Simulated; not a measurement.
Molecular dynamics on a 1×1×1 supercell (4 atoms) of AlBSb2 (ordering on zincblende), relaxed with r2SCAN. Forces come from PBEsol: a Langevin thermostat at fixed volume, 800 K, steps of 1 fs. Computed, non-magnetic; the trajectory is short and the cell small, so nothing here is a converged average. The structure comes from a prototype and may be hypothetical.

```yaml
crystal:
  lattice:
    - [2.0150298025, 1.1633779989, 6.7555684047]
    - [-2.0150298025, 1.1633779989, 6.7555684047]
    - [0.0, -2.3267559977, 6.7555684047]
  atoms:
    - { symbol: B, position: [0.9986268318, -0.0013731682, -0.0013731682] }
    - { symbol: Al, position: [0.498847263, 0.498847263, 0.498847263] }
    - { symbol: Sb, position: [0.3668812457, 0.3668812457, 0.3668812457] }
    - { symbol: Sb, position: [0.8856446595, 0.8856446595, 0.8856446595] }
kpoints:
  mp_grid: { grid: [4, 4, 4] }
hamiltonian:
  xc: pbesol
scf:
  occupations: { method: fermi_dirac, width: 0.069 }
md:
  ensemble: nvt_langevin
  temperature: 800
  timestep: 1.0
  n_steps: 40
  initial_velocities: maxwell_boltzmann
  seed: 3673
```

Run as `dft run input.yaml --threads 4 --pin off --max-ram 3686MiB --backend cpu --events-out ev --progress --plain --runs-dir out`. It took 120 s on 4 threads of Intel(R) Xeon(R) Processor @ 2.50GHz (Skylake/Cascade Lake) (shared host), load about 0.8 per core; peak host memory 0.45 GiB.

Q: How do temperature and energy develop?

A: The temperature starts at 600 K, is lowest at step 18 (260 K, 18 fs) and ends at 827 K. The atoms start on their lattice sites with kinetic energy alone, so much of it first passes into potential energy. The first value is 3/4 of the setting, since velocities are drawn without the motion of the centre of mass and T is counted over all atoms. By the last step the atoms have moved 0.12 Å in the root mean square, the drift of the whole cell taken out, 0.13 Å at most.
```
step  t (fs)  T (K)  free energy F from step 0 (meV/atom)  kinetic energy (meV/atom)  largest force (eV/Å)
   0       0    600                                   0.0                       77.6                  0.24
   1       1    659                                   0.2                       85.2                  0.30
   2       2    595                                   1.2                       77.0                  0.40
   3       3    585                                   2.8                       75.7                  0.50
   4       4    559                                   5.0                       72.3                  0.60
   5       5    536                                   7.6                       69.3                  0.70
   6       6    565                                  10.6                       73.1                  0.79
   7       7    672                                  14.4                       86.8                  0.89
   8       8    576                                  18.5                       74.4                  0.98
   9       9    571                                  22.7                       73.8                  1.07
  10      10    562                                  27.0                       72.6                  1.15
  11      11    536                                  31.2                       69.3                  1.22
  12      12    510                                  35.2                       65.9                  1.29
  13      13    533                                  39.5                       68.8                  1.35
  14      14    516                                  43.8                       66.7                  1.42
  15      15    394                                  47.8                       50.9                  1.47
  16      16    318                                  51.1                       41.1                  1.51
  17      17    300                                  53.7                       38.8                  1.54
  18      18    260                                  55.5                       33.6                  1.56
  19      19    349                                  56.5                       45.1                  1.58
  20      20    362                                  56.9                       46.7                  1.58
  21      21    345                                  56.8                       44.7                  1.59
  22      22    470                                  56.4                       60.8                  1.59
  23      23    457                                  55.1                       59.1                  1.57
  24      24    442                                  53.0                       57.1                  1.55
  25      25    497                                  50.3                       64.2                  1.51
  26      26    514                                  47.2                       66.4                  1.46
  27      27    471                                  44.0                       60.9                  1.41
  28      28    518                                  40.9                       66.9                  1.36
  29      29    534                                  37.6                       69.0                  1.30
  30      30    582                                  33.6                       75.2                  1.23
  31      31    631                                  29.3                       81.6                  1.15
  32      32    681                                  25.5                       88.1                  1.08
  33      33    783                                  22.4                      101.2                  1.01
  34      34    825                                  19.3                      106.6                  0.93
  35      35    876                                  16.4                      113.2                  0.85
  36      36    809                                  13.7                      104.6                  0.76
  37      37    782                                  11.6                      101.0                  0.67
  38      38    832                                   9.9                      107.6                  0.58
  39      39    775                                   8.8                      100.2                  0.49
  40      40    827                                   8.4                      106.9                  0.51
```

Positions (Å) and forces (eV/Å) at step 40:
```
B    2.071   1.304   6.738    -0.422  -0.105  -0.263
Al  -0.074  -0.073  10.043    -0.139   0.284   0.265
Sb   0.004   0.136   7.406     0.346  -0.009  -0.210
Sb  -0.094  -0.039  17.939     0.214  -0.170   0.208
```
